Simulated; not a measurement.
SnO under strain: ¹⁷O NMR of the central transition

Cell: a structure deposited in the COD, relaxed with PBE at fixed cell and then changed (z compressed by 2 %, ions relaxed).

```
Sn O
1.0
     2.50000   -2.86000    0.00000
     2.50000    2.86000    0.00000
     0.00000    0.00000   10.89760
Sn O
4 4
Direct
  0.00001 0.99999 0.98788
  0.99999 0.00001 0.48788
  0.49987 0.50013 0.26912
  0.50013 0.49987 0.76912
  0.99999 0.49997 0.37850
  0.00001 0.50003 0.87850
  0.50003 0.00001 0.37850
  0.49997 0.99999 0.87850
```

Atoms are numbered from 1 in the order listed; like atoms form one site, named after its first atom.

The numbers come from a DFT calculation (PBE, plane waves and PAW, scalar-relativistic, 420 eV cutoff, Γ-centred 8×8×3 k-points, Fermi–Dirac smearing 0.02 eV).

¹⁷O has I = 5/2 and Q = -25.58 mb (Pyykkö 2018); at 16.4 T its Larmor frequency is ν₀ = 94.7 MHz. Only the quadrupole interaction is simulated: positions count from each site's isotropic chemical shift, and J coupling is left out, as are shift anisotropy and dipolar coupling, which fast spinning averages.

(1) Simulate the second-order pattern (fast magic-angle spinning, Gaussian broadening 0.07 kHz) of site O (4 Sn at 2.24 Å).

Answers

(1) The calculation gives C_Q = 3.10 MHz and η = 0.43, so ν_Q = 0.465 MHz and the centre of gravity lies at -6.83 ppm (-0.647 kHz).

offset (kHz), height and a bar:
```
   -1.653          0 
   -1.610          1 
   -1.567          5 #
   -1.524          8 ##
   -1.481          9 ###
   -1.438          9 ###
   -1.395          9 ###
   -1.352          9 ###
   -1.309         10 ###
   -1.266         10 ###
   -1.223         15 ####
   -1.180         26 ########
   -1.137         34 ##########
   -1.094         37 ###########
   -1.051         40 ############
   -1.008         44 #############
   -0.965         50 ###############
   -0.922         66 ####################
   -0.879         94 ############################
   -0.836         96 #############################
   -0.793         80 ########################
   -0.750         72 ######################
   -0.706         69 #####################
   -0.663         68 ####################
   -0.620         69 #####################
   -0.577         71 #####################
   -0.534         76 #######################
   -0.491         88 ##########################
   -0.448        100 ##############################
   -0.405         90 ###########################
   -0.362         74 ######################
   -0.319         65 ####################
   -0.276         60 ##################
   -0.233         55 #################
   -0.190         52 ################
   -0.147         48 ###############
   -0.104         39 ############
   -0.061         17 #####
   -0.018          2 #
    0.025          0
```

Without spin–orbit coupling (the program notes it for Sn) the gradients can shift by some per cent, and by up to a factor of two, as the program warns. The database positions were far from equilibrium, so the relaxed structure may not be the compound's real one.

The relaxation (4 steps) took 63 s of wall time (60 s of CPU time) and 0.59 GiB at its peak, on 1 thread of Intel Xeon 6975P-C (Granite Rapids) (x86_64; 16 cores open to the job, memory cap 3.0 GiB, no GPU), a shared host with a load of 0.5 a core.
